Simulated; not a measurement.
Level of theory: DFT PBE, scalar-relativistic, plane waves, PAW. All cells share a 420 eV cutoff and Γ-centred k meshes spaced about 0.3 Å⁻¹ or finer (0.25 for metals, 2π included). No spin polarisation in the final relaxations.

Temperature and zero-point effects are left out. All come from trial cells, and lower structures may exist.

Question: These unrelaxed guesses for Na4IN are each relaxed within their symmetry. Order them by the energy at which they end, lowest first.
A.

```cif
data_structure
_symmetry_space_group_name_H-M 'Cmmm'
_symmetry_Int_Tables_number 65
_cell_length_a 7.9780
_cell_length_b 8.3553
_cell_length_c 3.5494
_cell_angle_alpha 90.000
_cell_angle_beta 90.000
_cell_angle_gamma 90.000
_cell_volume 236.59
loop_
_atom_site_label
_atom_site_type_symbol
_atom_site_symmetry_multiplicity
_atom_site_Wyckoff_symbol
_atom_site_fract_x
_atom_site_fract_y
_atom_site_fract_z
_atom_site_occupancy
Na1 Na 4 h 0.30170 0.00000 0.50000 1
Na2 Na 4 i 0.50000 0.71529 0.00000 1
I1 I 2 b 0.50000 0.00000 0.00000 1
N1 N 2 d 0.00000 0.00000 0.50000 1
```

B.

```cif
data_structure
_symmetry_space_group_name_H-M 'P4/mmm'
_symmetry_Int_Tables_number 123
_cell_length_a 4.0136
_cell_length_b 4.0136
_cell_length_c 6.9180
_cell_angle_alpha 90.000
_cell_angle_beta 90.000
_cell_angle_gamma 90.000
_cell_volume 111.44
loop_
_atom_site_label
_atom_site_type_symbol
_atom_site_symmetry_multiplicity
_atom_site_Wyckoff_symbol
_atom_site_fract_x
_atom_site_fract_y
_atom_site_fract_z
_atom_site_occupancy
Na1 Na 2 f 0.50000 0.00000 0.00000 1
Na2 Na 2 g 0.00000 0.00000 0.27700 1
I1 I 1 d 0.50000 0.50000 0.50000 1
N1 N 1 a 0.00000 0.00000 0.00000 1
```

C.

```cif
data_structure
_symmetry_space_group_name_H-M 'R-3m:H'
_symmetry_Int_Tables_number 166
_cell_length_a 5.0116
_cell_length_b 5.0116
_cell_length_c 24.4213
_cell_angle_alpha 90.000
_cell_angle_beta 90.000
_cell_angle_gamma 120.000
_cell_volume 531.19
loop_
_atom_site_label
_atom_site_type_symbol
_atom_site_symmetry_multiplicity
_atom_site_Wyckoff_symbol
_atom_site_fract_x
_atom_site_fract_y
_atom_site_fract_z
_atom_site_occupancy
Na1 Na 6 c 0.66667 0.33333 0.95489 1
Na2 Na 6 c 0.33333 0.66667 0.79480 1
I1 I 3 a 0.00000 0.00000 0.00000 1
N1 N 3 b 0.66667 0.33333 0.83333 1
```

Answer: C (ends in R-3m, 0 meV/atom), B (ends in P4/mmm, 22 meV/atom), A (ends in Cmmm, 53 meV/atom).

Spin–orbit coupling, which can matter for I, is left out. With atoms moved at random, R-3m came back. Without a clear test, and held by symmetry: P4/mmm and Cmmm. Some types were kept out of the candidates beforehand, so the set may lack a known form.

Run times: 6 of the runs behind this (PBE cell relaxation; inputs of 6 atoms) needed 8.2 to 87 s of wall time each (median 19 s), on one thread of AMD EPYC 9R45 (Zen 5). Launch command: `dft run input.yaml --threads 1 --pin off --max-ram 2560MiB --backend cpu --events-out ev --progress --plain --runs-dir out`. The hosts were shared with other jobs. The program was a development build.
